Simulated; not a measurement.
Theory: DFT PBE, scalar-relativistic, plane waves, PAW. All cells share a 420 eV cutoff and Γ-centred k meshes spaced about 0.3 Å⁻¹ or finer (0.25 for metals, 2π included). No spin polarisation.

All energies are static (0 K, no zero-point motion).

Two forms of Ge4S were relaxed alike.

A.

```yaml
crystal:
  lattice:
    - [4.14498, 0.00000, 0.00000]
    - [-2.07249, 3.58966, 0.00000]
    - [0.00000, 0.00000, 8.56192]
  atoms:
    - { symbol: Ge, position: [0.00000, 0.00000, 0.73933] }
    - { symbol: Ge, position: [0.00000, 0.00000, 0.26067] }
    - { symbol: Ge, position: [0.33333, 0.66667, 0.35260] }
    - { symbol: Ge, position: [0.33333, 0.66667, 0.64740] }
    - { symbol: S, position: [0.00000, 0.00000, 0.00000] }
```

B.

```yaml
crystal:
  lattice:
    - [1.93299, 1.11601, 7.73508]
    - [-1.93299, 1.11601, 7.73508]
    - [0.00000, -2.23202, 7.73508]
  atoms:
    - { symbol: Ge, position: [0.39986, 0.39986, 0.39986] }
    - { symbol: Ge, position: [0.80615, 0.80615, 0.80615] }
    - { symbol: Ge, position: [0.19385, 0.19385, 0.19385] }
    - { symbol: Ge, position: [0.60014, 0.60014, 0.60014] }
    - { symbol: S, position: [0.00000, 0.00000, 0.00000] }
```

Task: Which would you expect to be lower, and how large is the difference?

Result: They are level within the accuracy (4 meV/atom apart, with A the lower in these runs). A has space group P-6m2 (No. 187), 25.5 Å³/atom and no gap on its mesh; B has space group R-3m (No. 166), 20.0 Å³/atom and no gap. Counting Ge atoms around S (those within 1.25 times the shortest such distance or 1.15 times the sum of covalent radii, 1.27 where that leaves under three; the shortest distance is added where it exceeds 1.18 times the sum of covalent radii), A has S 2 and B has S 6 from 2.7 Å. A and B both hold Ge–Ge nets. Even the lower one lies +0.12 eV/atom against the reference forms of the elements (uncorrected), so neither is stable at this level. In A, Ge on its first site is surrounded by 1 S at 2.23 Å and 3 Ge at 2.52 Å; around Ge on its second site lie 4 Ge at 2.52 Å; S is surrounded by 2 Ge at 2.23 Å. In B, around Ge on its first site lie 3 S at 2.71 Å and 3 Ge at 2.80 Å; Ge on its second site is surrounded by 3 Ge at 2.56 Å and 3 Ge at 2.80 Å; around S lie 6 Ge at 2.71 Å. Both come from trial cells of a structure search, whose lowest cell (Pmma, 25.4 Å³/atom) lies 152 meV/atom below the lower of the two.

For metals, differences of a few meV/atom aren't resolved. Cells relaxed within their symmetry can be saddle points. Some types were kept out of the candidates beforehand, so the set may lack a known form.

Time and hardware: 3 of the runs behind this (PBE cell relaxation; inputs of 5 to 10 atoms) took 55 s to 3.5 min of wall time each, on one thread of Intel Xeon 6975P-C (Granite Rapids). Launch command: `dft run input.yaml --threads 1 --pin off --max-ram 2560MiB --backend cpu --events-out ev --progress --plain --runs-dir out`. The hosts were shared with other jobs. The program was a development build.
